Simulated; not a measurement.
Kick test of a cell of Li₂GeN

The structure comes from a proposed guess, relaxed at this level; another structure or a mixture of phases may lie lower.

Computed with an electronic-structure code, DFT PBE, scalar-relativistic, plane waves, PAW. Settings: cutoff 420 eV, Γ-centred mesh 12×12×4 on the computed 8-atom cell, Gaussian smearing of 0.10 eV; no spin polarisation.

The cell below (8 atoms, space group P-3m1 (No. 164)) is relaxed within its symmetry.

```xyz
8
Lattice="3.8511 0.0000 0.0000 -1.9255 3.3351 0.0000 0.0000 0.0000 7.5096" Properties=species:S:1:pos:R:3 pbc="T T T"
Li    1.9255    1.1117    3.1214
Li    0.0000    0.0000    5.3681
Li    0.0000    2.2234    4.3882
Li    0.0000    0.0000    2.1415
Ge    1.9255    1.1117    6.9850
Ge    0.0000    2.2234    0.5246
N     1.9255    1.1117    5.0898
N     0.0000    2.2234    2.4197
```

For the test it was strained at random (σ = 1.5 % a component), the atoms were moved at random (σ = 0.15 Å), and all was relaxed again on a coarse 6×6×4 mesh (in the run’s order of axes) with 0.20 eV smearing, with no symmetry imposed.

**Question.** Is the structure stable against such a distortion?

**Answer.** It returns, within 1 meV/atom of the unmoved cell on that mesh and with the same symmetry when read at 0.1 Å (C2/m at 0.01 Å, so small strains and shifts remain). So it is stable against the distortions that fit this cell and that this random move excites. Modes that don't fit the cell aren't tested.

Wall times with 8 atoms in the input, where recorded: PBE single point, 3.8 s; PBE cell relaxation (2 runs), 49 s to 2.8 min each. They ran on one thread of AMD EPYC 7R32 (Zen 2). Launch command: `dft run input.yaml --threads 1 --pin off --max-ram 2560MiB --backend cpu --events-out ev --progress --plain --runs-dir out`. This isn't a like-for-like benchmark. The hosts were shared, and the program was a development build.
